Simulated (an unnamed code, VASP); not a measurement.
# CsI: VASP beside the unnamed code

Contents of INCAR:

```
PREC = Accurate
ENCUT = 520
EDIFF = 1E-7
ISMEAR = 0
SIGMA = 0.01
LREAL = False
LASPH = True
NELM = 100
ALGO = Normal
ISIF = 2
LWAVE = False
LCHARG = False
GGA = PE
NBANDS = 15
```

The input KPOINTS:

```
regular mesh
0
Gamma
  3 3 3
```

The input POSCAR:

```
CsI
1.0
    0.0000000000      3.8932108015      3.8932108015
    3.8932108015      0.0000000000      3.8932108015
    3.8932108015      3.8932108015      0.0000000000
Cs I
1 1
Direct
    0.0000000000      0.0000000000      0.0000000000
    0.5000000000      0.5000000000      0.5000000000
```

Input for the unnamed code:

```yaml
crystal:
  lattice:
    - [0.0, 3.8932108015, 3.8932108015]
    - [3.8932108015, 0.0, 3.8932108015]
    - [3.8932108015, 3.8932108015, 0.0]
  atoms:
    - { symbol: Cs, position: [0.0, 0.0, 0.0] }
    - { symbol: I, position: [0.5, 0.5, 0.5] }
kpoints:
  mp_grid: { grid: [3, 3, 3] }
hamiltonian:
  xc: pbe
scf:
  occupations: { method: fixed }
  n_extra_bands: 4
output:
  forces: true
  stress: true
  eigenvalues: true
```

Alike in both runs: task single point; functional PBE; k mesh 3 × 3 × 3; no spin polarisation.

|  | VASP | unnamed code |
| --- | --- | --- |
| version | VASP 6.6.1 | unnamed code |
| potentials or method | VASP PAW PBE potentials, release 64 (Cs_sv, I) | plane waves |
| plane-wave cutoff (eV) | 520 | 420 |
| occupations | gaussian, width 0.01 eV | fixed |
| valence electrons in the cell | 16 | 26 |

|  | VASP | unnamed code | unnamed code less VASP |
| --- | --- | --- | --- |
| gap on the k mesh at the Fermi level (eV) | 3.91 | 3.92 | +0.011 |
| pressure (GPa) | 0.3 | 0.2 | -0.02 |

The two sets of potentials don't hold the same shells in valence.

Caveats: the k mesh is coarse (spacing up to 0.47 Å⁻¹), so the values aren't converged; spin-orbit coupling is left out, which moves the levels of the heavy elements. A hybrid or GW would open this gap; PBE tends to underestimate it.

Cost of the runs:

- unnamed code: 0.34 s of wall time on 4 threads (processor not recorded), started by `dft run input.yaml --threads 4 --pin off --max-ram 3686MiB --backend cpu --events-out ev --progress --plain --runs-dir out`.

Each run was timed once on a host shared with other jobs, which can slow it. A time includes anything else that the run computed. The unnamed code was a development build. These times show the scale of the cost.
